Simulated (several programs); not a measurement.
## What each method gives for PbCl2 (2H monolayer)

PbCl2 as a 2H monolayer, relaxed with r2SCAN in the unnamed code, was computed with several methods. The sheet's in-plane cell has a = 4.130 Å, b = 4.130 Å (γ = 120.0°), and its outermost atoms lie 3.40 Å apart along the normal. Pb is surrounded by 6 Cl at 2.93 Å; Cl is surrounded by 3 Pb at 2.93 Å. Spin-unpolarised throughout. Whether this structure exists isn't addressed.

```
Pb Cl
1.0
     4.13041    0.00000    0.00000
    -2.06520    3.57704    0.00000
     0.00000    0.00000   30.18270
Pb Cl
1 2
Cartesian
  0.0000 2.3847 9.0000
  2.0652 1.1923 10.7023
  2.0652 1.1923 7.2977
```
The sheet repeats along a and b alone.

Gaps and times are for a single point on this cell. Times are rough, from shared hosts (AMD EPYC 7R13 Processor; Arm Neoverse V1; NVIDIA H100 80GB HBM3), and each method has its own mesh and cell size. PM6 (MOPAC), PM7 (MOPAC), GFN1-xTB (tblite), GFN2-xTB (tblite) treat a cluster of cells at its zone centre, which samples few k points: where these miss a band edge, the gap comes out too large for that reason alone. Gaps from k meshes are read at a limited set of points (mesh, symmetry points, PBE's band edges), so each method's own least gap may be somewhat smaller. xTB and the PM methods were fitted mostly to molecules, and can miss a solid's gap by electronvolts. Minimal bases can be far off for gaps. Times of the plane-wave ladder aren't listed, since it ran on unlike processors and cards. GLLB-SC's gap includes the derivative discontinuity. d marks a direct gap, i an indirect one (no mark: not told apart).

```
                              method              kind  gap (eV)  atoms computed  processor time
                   GFN1-xTB (tblite)     tight binding      4.68         cluster               –
                   GFN2-xTB (tblite)     tight binding      4.31         cluster               –
                         PM7 (MOPAC)    semi-empirical      8.44         cluster               –
                         PM6 (MOPAC)    semi-empirical      5.44         cluster               –
light PBE (260 eV and a coarse mesh)  light plane-wave    3.50 i               3           4.7 s
              PBE/single zeta (GPAW)       small basis    3.32 i               3               –
                             PBE+SOC         semilocal    3.01 d               3               –
                                 LDA         semilocal    3.31 i               3               –
                                 PBE         semilocal    3.48 i               3               –
                             LC-ωPBE            hybrid    9.12 i               3               –
                                PBE0            hybrid    5.06 i               3               –
                               HSE06            hybrid    4.35 i               3               –
                             r2SCAN0            hybrid    5.26 i               3               –
                           HSE06+SOC            hybrid    3.86 d               3               –
                              r2SCAN         semilocal    3.78 i               3               –
                      GLLB-SC (GPAW)   model potential      5.76               3               –
```

Against HSE06 (4.35 eV) and with closed or daggered gaps left aside, the nearest gap at the points sampled is that of GFN2-xTB (tblite) (-0.04 eV) and the farthest that of LC-ωPBE (+4.77 eV). HSE06 is only a yardstick of convenience: for gaps this wide it usually falls short of measured ones, so a larger value can be the better one.

Only the rows marked +SOC include spin-orbit coupling.
